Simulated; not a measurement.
Level of theory: DFT PBE, scalar-relativistic, plane waves, PAW, and for the lanthanide a 4f-in-core norm-conserving potential. All cells share a 660 eV cutoff and Γ-centred k meshes spaced about 0.3 Å⁻¹ or finer (0.25 for metals, 2π included). No spin polarisation.

Temperature and zero-point effects are left out.

Compare these two cells of KPrI4, each relaxed at this level.

A.

```cif
data_structure
_symmetry_space_group_name_H-M 'P2/m'
_symmetry_Int_Tables_number 10
_cell_length_a 7.6835
_cell_length_b 4.7865
_cell_length_c 8.3837
_cell_angle_alpha 90.000
_cell_angle_beta 93.181
_cell_angle_gamma 90.000
_cell_volume 307.85
loop_
_atom_site_label
_atom_site_type_symbol
_atom_site_symmetry_multiplicity
_atom_site_Wyckoff_symbol
_atom_site_fract_x
_atom_site_fract_y
_atom_site_fract_z
_atom_site_occupancy
K1 K 1 a 0.00000 0.00000 0.00000 1
Pr1 Pr 1 h 0.50000 0.50000 0.50000 1
I1 I 2 n 0.27224 0.50000 0.18325 1
I2 I 2 m 0.72972 0.00000 0.36744 1
```

B.

```cif
data_structure
_symmetry_space_group_name_H-M 'Amm2'
_symmetry_Int_Tables_number 38
_cell_length_a 10.3543
_cell_length_b 8.6906
_cell_length_c 9.0350
_cell_angle_alpha 90.000
_cell_angle_beta 90.000
_cell_angle_gamma 90.000
_cell_volume 813.02
loop_
_atom_site_label
_atom_site_type_symbol
_atom_site_symmetry_multiplicity
_atom_site_Wyckoff_symbol
_atom_site_fract_x
_atom_site_fract_y
_atom_site_fract_z
_atom_site_occupancy
K1 K 2 b 0.50000 0.50000 0.24209 1
Pr1 Pr 2 a 0.00000 0.50000 0.95013 1
I1 I 4 c 0.69840 0.50000 0.93894 1
I2 I 4 d 0.00000 0.25186 0.20081 1
```

**Question.** Which would you expect to be lower, and how large is the difference?

**Answer.** A is lower, by 105 meV/atom. A has K and Pr ordered on rutile sites, space group P2/m (No. 10), 51.3 Å³/atom and a gap of 2.52 eV on its mesh; B has space group Amm2 (No. 38), 67.8 Å³/atom and a gap of 2.33 eV. Counting I atoms around K and Pr (those within 1.25 times the shortest such distance or 1.15 times the sum of covalent radii, 1.27 where that leaves under three; a plus sign parts nearer from farther groups), A has K 4+2, Pr 6 and B has K 2, Pr 6. The denser one is the lower, and pressure would at first widen the difference. In A, around K lie 4 I at 3.48 Å and 2 I at 3.81 Å; Pr is surrounded by 6 I at 3.10–3.21 Å; I on its first site is surrounded by 1 Pr at 3.10 Å and 2 K at 3.48 Å; 1 more site not described. In B, K has 2 I at 3.42 Å; Pr has 6 I at 3.12–3.14 Å; I on its first site has 1 Pr at 3.12 Å and 1 K at 3.42 Å; 1 more site not described. Both come from trial cells of a structure search.

These runs have no spin–orbit coupling, which can matter for I. Kohn–Sham gaps at this level usually fall short of measured ones. The missing spin–orbit coupling can work the other way here. With atoms moved at random, A came back. B had no clear such test and can be a saddle point.

The lanthanide is trivalent by construction, without f bands, f moments or other valences.

Wall time of the runs, where recorded: PBE cell relaxation (2 runs, 6 atoms), 4.2 to 9.2 min each on one thread; PBE phonon run, 23 min on 3 threads. They ran on Intel Xeon Platinum 8488C (Sapphire Rapids). Launch command of the longest: `dft run input.yaml --threads 3 --pin off --max-ram 8448MiB --backend cpu --events-out ev --progress --plain --runs-dir out`. Each time covers all that its run computed. The hosts were shared with other jobs. The program was a development build.
